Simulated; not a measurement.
# Zn8Sb7: a short molecular-dynamics run, part 2 of 2

A trajectory of Zn8Sb7, a defect cell with 15 atoms that was not relaxed first: 40 steps of 1.5 fs under a Langevin thermostat at 300 K.

DFT PBE, plane waves, PAW, scalar-relativistic, no spin polarisation.

## 4. Frames from the trajectory

Extended XYZ, with forces in eV/Å:

```xyz
15
Lattice="6.481 -0.073 -0.024 -0.091 7.868 0.022 -0.032 0.023 8.227" Properties=species:S:1:pos:R:3:forces:R:3 pbc="T T T" time_fs=9.0 T=334 dE=-0.0418
Zn    3.029    0.787    7.147    0.063   -0.393   -0.127
Zn    0.239    6.960    2.905    0.206    0.345    0.189
Zn    6.176    3.000    1.175   -0.172    0.270   -0.023
Zn    3.567    4.752    5.272   -0.084    0.221   -0.036
Zn    3.409    6.972    1.179    0.027   -0.027   -0.222
Zn    6.220    0.943    5.224   -0.415   -1.122    0.045
Zn    0.098    4.786    7.068    0.275   -0.034   -0.012
Zn    2.850    2.854    3.223   -0.418    1.278   -0.629
Sb    2.327    7.116    5.009   -0.232    0.259   -0.312
Sb    4.061    3.195    7.363    0.497   -0.250   -0.024
Sb    5.374    4.616    3.292    0.358   -0.722   -0.151
Sb    5.437    7.137    7.287    0.352    0.140    0.361
Sb    4.204    0.811    3.142    0.673   -1.513    0.061
Sb    2.311    4.453    0.810   -0.674    0.204    0.729
Sb    0.957    3.176    4.976   -0.457    1.345    0.151
15
Lattice="6.481 -0.073 -0.024 -0.091 7.868 0.022 -0.032 0.023 8.227" Properties=species:S:1:pos:R:3:forces:R:3 pbc="T T T" time_fs=16.5 T=354 dE=-0.1203
Zn    3.025    0.803    7.129    0.073   -0.427   -0.116
Zn    0.232    6.992    2.887    0.139    0.219    0.192
Zn    6.179    3.009    1.178   -0.180    0.244   -0.060
Zn    3.570    4.743    5.263   -0.087    0.196    0.029
Zn    3.409    6.983    1.178   -0.018   -0.091   -0.281
Zn    6.220    0.936    5.248   -0.334   -0.952   -0.043
Zn    0.125    4.784    7.065    0.217    0.033    0.035
Zn    2.821    2.865    3.237   -0.246    1.110   -0.691
Sb    2.344    7.109    5.011   -0.275    0.259   -0.301
Sb    4.066    3.196    7.372    0.468   -0.203   -0.012
Sb    5.368    4.587    3.293    0.454   -0.511   -0.178
Sb    5.457    7.138    7.287    0.295    0.075    0.444
Sb    4.184    0.806    3.137    0.658   -1.329    0.125
Sb    2.294    4.439    0.821   -0.569    0.256    0.678
Sb    0.954    3.196    4.986   -0.595    1.122    0.178
15
Lattice="6.481 -0.073 -0.024 -0.091 7.868 0.022 -0.032 0.023 8.227" Properties=species:S:1:pos:R:3:forces:R:3 pbc="T T T" time_fs=25.5 T=424 dE=-0.2281
Zn    3.021    0.815    7.116    0.095   -0.431   -0.098
Zn    0.228    7.034    2.868    0.076    0.103    0.190
Zn    6.175    3.032    1.188   -0.188    0.196   -0.128
Zn    3.575    4.730    5.255   -0.089    0.193    0.083
Zn    3.411    6.986    1.172   -0.056   -0.132   -0.329
Zn    6.230    0.918    5.271   -0.206   -0.677   -0.173
Zn    0.159    4.783    7.063    0.136    0.135    0.109
Zn    2.785    2.890    3.247    0.015    0.831   -0.773
Sb    2.360    7.104    5.014   -0.305    0.239   -0.285
Sb    4.081    3.196    7.380    0.343   -0.138    0.076
Sb    5.372    4.558    3.296    0.496   -0.268   -0.173
Sb    5.486    7.143    7.289    0.227   -0.034    0.559
Sb    4.159    0.797    3.129    0.590   -1.041    0.190
Sb    2.269    4.427    0.840   -0.360    0.255    0.533
Sb    0.953    3.228    5.000   -0.773    0.767    0.219
15
Lattice="6.481 -0.073 -0.024 -0.091 7.868 0.022 -0.032 0.023 8.227" Properties=species:S:1:pos:R:3:forces:R:3 pbc="T T T" time_fs=34.5 T=411 dE=-0.3112
Zn    3.030    0.824    7.102    0.094   -0.460   -0.102
Zn    0.232    7.072    2.850    0.026    0.017    0.183
Zn    6.172    3.053    1.196   -0.196    0.135   -0.204
Zn    3.585    4.718    5.255   -0.079    0.186    0.101
Zn    3.414    6.979    1.161   -0.068   -0.132   -0.341
Zn    6.248    0.884    5.290   -0.058   -0.350   -0.329
Zn    0.200    4.786    7.060    0.035    0.249    0.198
Zn    2.751    2.920    3.246    0.260    0.543   -0.816
Sb    2.375    7.094    5.014   -0.327    0.252   -0.246
Sb    4.097    3.192    7.387    0.227   -0.037    0.182
Sb    5.380    4.530    3.297    0.479   -0.048   -0.138
Sb    5.515    7.152    7.293    0.160   -0.182    0.696
Sb    4.139    0.783    3.122    0.493   -0.747    0.227
Sb    2.245    4.427    0.857   -0.150    0.207    0.370
Sb    0.952    3.263    5.011   -0.897    0.367    0.220
15
Lattice="6.481 -0.073 -0.024 -0.091 7.868 0.022 -0.032 0.023 8.227" Properties=species:S:1:pos:R:3:forces:R:3 pbc="T T T" time_fs=43.5 T=406 dE=-0.3538
Zn    3.048    0.830    7.083    0.082   -0.485   -0.110
Zn    0.232    7.102    2.841   -0.006   -0.032    0.176
Zn    6.165    3.075    1.197   -0.196    0.072   -0.261
Zn    3.600    4.707    5.260   -0.069    0.180    0.118
Zn    3.421    6.964    1.144   -0.065   -0.100   -0.313
Zn    6.263    0.846    5.311    0.072   -0.048   -0.499
Zn    0.250    4.786    7.055   -0.102    0.436    0.345
Zn    2.717    2.953    3.241    0.441    0.287   -0.789
Sb    2.388    7.086    5.012   -0.339    0.259   -0.211
Sb    4.111    3.185    7.405    0.146    0.053    0.205
Sb    5.398    4.504    3.304    0.390    0.145   -0.112
Sb    5.534    7.161    7.302    0.130   -0.382    0.838
Sb    4.126    0.771    3.112    0.387   -0.512    0.235
Sb    2.228    4.427    0.873   -0.006    0.188    0.255
Sb    0.942    3.297    5.029   -0.865   -0.060    0.122
15
Lattice="6.481 -0.073 -0.024 -0.091 7.868 0.022 -0.032 0.023 8.227" Properties=species:S:1:pos:R:3:forces:R:3 pbc="T T T" time_fs=51.0 T=403 dE=-0.3859
Zn    3.070    0.835    7.071    0.060   -0.525   -0.130
Zn    0.239    7.127    2.835   -0.035   -0.064    0.160
Zn    6.162    3.089    1.198   -0.198    0.022   -0.300
Zn    3.609    4.704    5.266   -0.050    0.150    0.120
Zn    3.419    6.948    1.119   -0.039   -0.036   -0.251
Zn    6.276    0.817    5.313    0.133    0.113   -0.575
Zn    0.290    4.783    7.059   -0.219    0.593    0.468
Zn    2.698    2.980    3.224    0.507    0.109   -0.651
Sb    2.392    7.082    5.009   -0.336    0.283   -0.165
Sb    4.119    3.180    7.425    0.110    0.132    0.170
Sb    5.413    4.488    3.306    0.282    0.296   -0.077
Sb    5.546    7.168    7.316    0.135   -0.493    0.891
Sb    4.117    0.756    3.104    0.298   -0.361    0.212
Sb    2.219    4.428    0.888    0.064    0.177    0.162
Sb    0.928    3.325    5.041   -0.712   -0.394   -0.034
15
Lattice="6.481 -0.073 -0.024 -0.091 7.868 0.022 -0.032 0.023 8.227" Properties=species:S:1:pos:R:3:forces:R:3 pbc="T T T" time_fs=60.0 T=362 dE=-0.3997
Zn    3.090    0.832    7.067    0.040   -0.537   -0.142
Zn    0.247    7.163    2.832   -0.064   -0.103    0.148
Zn    6.169    3.109    1.204   -0.223   -0.032   -0.363
Zn    3.614    4.707    5.269   -0.018    0.063    0.155
Zn    3.412    6.928    1.076    0.001    0.070   -0.138
Zn    6.300    0.795    5.311    0.140    0.164   -0.561
Zn    0.333    4.789    7.058   -0.350    0.762    0.632
Zn    2.676    3.005    3.200    0.542   -0.060   -0.440
Sb    2.401    7.079    5.005   -0.367    0.308   -0.106
Sb    4.122    3.173    7.451    0.106    0.207    0.082
Sb    5.429    4.475    3.309    0.157    0.448   -0.042
Sb    5.556    7.172    7.337    0.180   -0.530    0.850
Sb    4.110    0.736    3.099    0.211   -0.214    0.124
Sb    2.211    4.430    0.898    0.110    0.172    0.082
Sb    0.909    3.353    5.058   -0.466   -0.718   -0.280
```

## 5. Results

The summary covers parts 1 to 2.

| quantity | value |
| --- | --- |
| length | 40 steps of 1.5 fs |
| temperature, first and last step | 280 and 362 K |
| temperature, second half | mean 397 K, from 358 to 436 K |
| potential energy, second half | -24 meV/atom from the start |
| mean square displacement, second half | Zn 0.022, Sb 0.015 Å² |

**Reading.** Against a set 300 K the second half averages 397 K, going from 404 to 362 K over that half; the potential energy of that half lies 24 meV/atom under the start, so the atoms have moved to lower-lying arrangements, and the energy set free heats the cell. No atom gets farther than 0.26 Å from its start, with the drift of the whole removed, against a typical distance of 2.6 Å between sites at the start. Averages from a run of 60 fs with 15 atoms are rough.

Time and hardware: the run behind this (15 atoms in its input) took 19 min of wall time on 2 threads of Arm Neoverse N1, with a peak memory of 1.3 GiB. Launch command: `dft run input.yaml --threads 2 --pin off --max-ram 2560MiB --backend cpu --events-out ev --progress --plain --runs-dir out`. The host was shared, and the program was a development build.
